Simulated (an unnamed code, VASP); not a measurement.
## AlP3: VASP beside the unnamed code

```
CELL_PARAMETERS angstrom
2.45586 1.41789 7.02970
-2.45586 1.41789 7.02970
0.00000 -2.83578 7.02970
ATOMIC_POSITIONS crystal
Al 0.00000 0.00000 0.00000
Al 0.50000 0.50000 0.50000
P 0.51064 0.98936 0.25000
P 0.25000 0.51064 0.98936
P 0.98936 0.25000 0.51064
P 0.48936 0.01064 0.75000
P 0.75000 0.48936 0.01064
P 0.01064 0.75000 0.48936
```

Alike in both runs: functional PBE; k mesh 9 × 9 × 9; occupations gaussian, width 0.1 eV; no spin polarisation.

The unnamed code relaxed the structure, and its values are those at the end. VASP's run is a single point on that final structure, the one shown.

|  | VASP | unnamed code |
| --- | --- | --- |
| version | VASP 6.6.1 | unnamed code |
| potentials or method | VASP PAW PBE potentials, release 64 (Al, P) | scalar-relativistic, plane waves, PAW |
| plane-wave cutoff (eV) | 520 | 420 |
| valence electrons in the cell | 36 | 36 |

```csv
,VASP,unnamed code,unnamed code less VASP
gap on the k mesh at the Fermi level (eV),none,none,-
pressure (GPa),-0.2,0.0,+0.22
rms of the force components (eV/Å),0.035,0.001,-0.0346
```

A gap of «none» marks a metal or a gap that the smearing closes. The functional is the same, so the differences come from potentials, cutoffs and numerics.
